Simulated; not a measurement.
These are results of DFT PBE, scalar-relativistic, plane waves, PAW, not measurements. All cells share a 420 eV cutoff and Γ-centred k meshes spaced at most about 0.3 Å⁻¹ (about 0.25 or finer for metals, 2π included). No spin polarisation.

Each guess is relaxed in cell and atoms at zero pressure, on a coarse mesh first where it starts far from rest and then on a converged one. The steps can't lower the symmetry of the start, but it can rise. Energies are static (0 K, no zero-point motion).

Two unrelaxed guesses for Na2YC4:

Guess 1.

```
CELL_PARAMETERS angstrom
5.94171 0.00000 0.00000
0.00000 5.94171 0.00000
0.00000 0.00000 3.78697
ATOMIC_POSITIONS crystal
Na 0.50000 0.00000 0.67692
Na 0.00000 0.50000 0.67692
Y 0.00000 0.00000 0.90386
C 0.17530 0.00000 0.31378
C 0.82470 0.00000 0.31378
C 0.00000 0.17530 0.31378
C 0.00000 0.82470 0.31378
```

Guess 2.

```
CELL_PARAMETERS angstrom
-2.81785 2.81785 4.38843
2.81785 -2.81785 4.38843
2.81785 2.81785 -4.38843
ATOMIC_POSITIONS crystal
Na 0.66711 0.66711 0.00000
Na 0.33289 0.33289 0.00000
Y 0.00000 0.00000 0.00000
C 0.50000 0.50000 0.50000
C 0.00000 0.00000 0.50000
C 0.50000 0.00000 0.00000
C 0.00000 0.50000 0.00000
```

**Question.** Which guess leads to the lower structure, and by how much?

**Answer.** Guess 1 ends lower, by 0.69 eV/atom. Guess 1: P4mm at 19.1 Å³/atom → P4/mmm at 31.2 Å³/atom; Guess 2: I4/mmm at 19.9 Å³/atom → I4/mmm at 17.2 Å³/atom. Counting C atoms around Na and Y (those within 1.25 times the shortest such distance or 1.15 times the sum of covalent radii, 1.27 where that leaves under three; the shortest distance is added where it exceeds 1.18 times the sum of covalent radii), the end of guess 1 has Na 2, Y 8 and the end of guess 2 has Na 4, Y 48 from 5.6 Å. The end of guess 1 holds C–C units of three or more atoms (shortest 1.51 Å); the end of guess 2 holds C–C nets (shortest 1.65 Å). End of guess 1. Conventional cell: a = 7.002 Å, c = 4.456 Å. Na has 2 C at 2.43 Å; around Y lie 8 C at 2.47 Å; C has 2 C at 1.51 Å, 1 C at 2.13 Å, 1 Na at 2.43 Å and 2 Y at 2.47 Å. End of guess 2. Conventional cell: a = 3.307 Å, c = 21.990 Å. Around Na lie 4 C at 2.72 Å, 4 Na at 3.31 Å, 8 C at 3.59 Å and 4 Y at 3.83 Å; around Y lie 4 Y at 3.31 Å and 8 Na at 3.83 Å; C is surrounded by 4 C at 1.65 Å, 4 C at 2.34 Å and 2 Na at 2.72 Å.

Ends held by symmetry can be saddle points. Even the lowest of the cells shown lies +0.77 eV/atom against the elements. Some types were kept out of the candidates beforehand, so the set may lack a known form.
